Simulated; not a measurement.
A generator proposed this cell of AlIn₅N₆.

```
Al In N
1.0
     6.30725    0.00000    0.00000
     0.00000    3.64149    0.00000
     0.00000    0.00000    8.91979
Al In N
1 5 6
Direct
  0.66667 0.00000 0.33333
  0.00000 0.00000 0.00000
  0.50000 0.50000 0.00000
  0.83333 0.50000 0.66667
  0.16667 0.50000 0.33333
  0.33333 0.00000 0.66667
  0.50000 0.50000 0.25000
  0.00000 0.00000 0.25000
  0.16667 0.50000 0.58333
  0.33333 0.00000 0.91667
  0.66667 0.00000 0.58333
  0.83333 0.50000 0.91667
```

Method: DFT PBE, scalar-relativistic, plane waves, PAW. Plane waves to 420 eV, a k mesh through Γ of 4×6×2 on the computed 12-atom cell and Gaussian smearing (0.10 eV); no spin polarisation.

Energies over the elements count from the elements' standard structures at the same level (N₂ as a molecule), with no fitted energy shifts.

Q: What does a single point on this coarse mesh give?

A: The pressure is -11.0 GPa (the mean over three directions, positive in compression), the largest force is 1.98 eV/Å, and the energy is +0.07 eV/atom against the elements. The shortest distance is 2.23 Å.

Q: Is it a good guess?

A: A fair one: relaxing gains about 0.14 eV/atom (the start's value is from the coarse mesh, so the gain is rough) in 9 ionic steps and ends at −0.07 eV/atom on the finer mesh. The symmetry stays Pm (No. 6). The volume per atom shrinks by 11.8 %, from 17.1 to 15.1 Å³. The shortest distance goes from 2.23 Å (Al–N and In–N) to 1.91 Å (Al–N). Conventional cell: a = 6.056 Å, b = 3.484 Å, c = 8.566 Å, β = 90.0°. Al is surrounded by 4 N at 1.91–2.02 Å; In on its first site has 4 N at 2.16–2.20 Å; around N on its first site lie 2 Al at 2.02 Å and 2 In at 2.20–2.26 Å; 9 more sites not described.

The last run used a 6×12×6 mesh (in the run's order of axes) for its 12-atom cell and Gaussian smearing of 0.10 eV. The relaxation can't lower the symmetry of the start, and the grade says only how near the guess is to its own end. Symmetry constrained the relaxation, so the result can be a saddle point.

Wall-clock times with 12 atoms in the input, where recorded: PBE single point (3 runs), 12 to 59 s each; PBE cell relaxation (2 runs), 92 s to 5 min each. They ran on 4 threads of AMD EPYC (Zen 3). Launch command: `dft run input.yaml --threads 4 --pin off --max-ram 8192MiB --backend cpu --events-out ev --progress --plain --runs-dir out`. This isn't a like-for-like benchmark. The hosts were shared with other jobs. The program was a development build.
